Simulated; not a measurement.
Cu Kα1 powder pattern (kinematic, no thermal factors).
```tsv
2θ (°)	relative intensity
17.15	7
24.39	6
27.52	72
32.26	100
34.50	63
34.71	38
35.03	32
35.36	33
38.77	2
39.29	37
42.84	3
43.68	8
46.24	2
49.74	27
49.99	23
50.24	23
53.15	7
55.10	4
55.55	4
56.04	13
56.13	3
56.74	11
56.82	7
57.18	10
57.65	10
60.40	30
63.34	9
63.76	9
64.92	7
65.03	8
67.50	15
68.53	11
71.75	6
72.75	6
73.24	2
73.66	9
77.27	2
77.65	2
78.66	4
81.46	3
81.83	6
82.11	8
83.00	4
83.19	6
83.29	5
83.38	5
83.54	3
83.57	5
84.29	1
84.44	4
84.81	4
85.20	6
88.87	2
```

The pattern is computed from a structure relaxed with DFT PBE, scalar-relativistic, plane waves, PAW. No spin polarisation. Its elements are C, Y.

Task: Give the structure.

Result: Y$_{2}$C$_{3}$.
Space group C2/m (No. 12). a = 5.259 Å, b = 5.195 Å, c = 5.307 Å, α = 90.00°, β = 103.25°, γ = 90.00°
```json
{"atom": "Y", "site": "4i", "symmetry": "m", "x": "0.7041", "y": "0.5000", "z": "0.7918"}
{"atom": "C", "site": "4i", "symmetry": "m", "x": "0.1832", "y": "0.5000", "z": "0.7289"}
{"atom": "C", "site": "2d", "symmetry": "2/m", "x": "0.0000", "y": "0.5000", "z": "0.5000"}
```

A pattern alone doesn't exclude other cells with like lines; this is the one computed.

The structure comes from a generated guess; another structure or a mixture of phases may lie lower.

Wall-clock times with 5 atoms in the input, where recorded: PBE single point, 82 s; PBE cell relaxation, 1.9 min. They ran on one thread of Arm Neoverse V2. Launch command: `dft run input.yaml --threads 1 --pin off --max-ram 2560MiB --backend cpu --events-out ev --progress --plain --runs-dir out`. Each time covers all that its run computed. The hosts were shared with other jobs. The program was a development build.
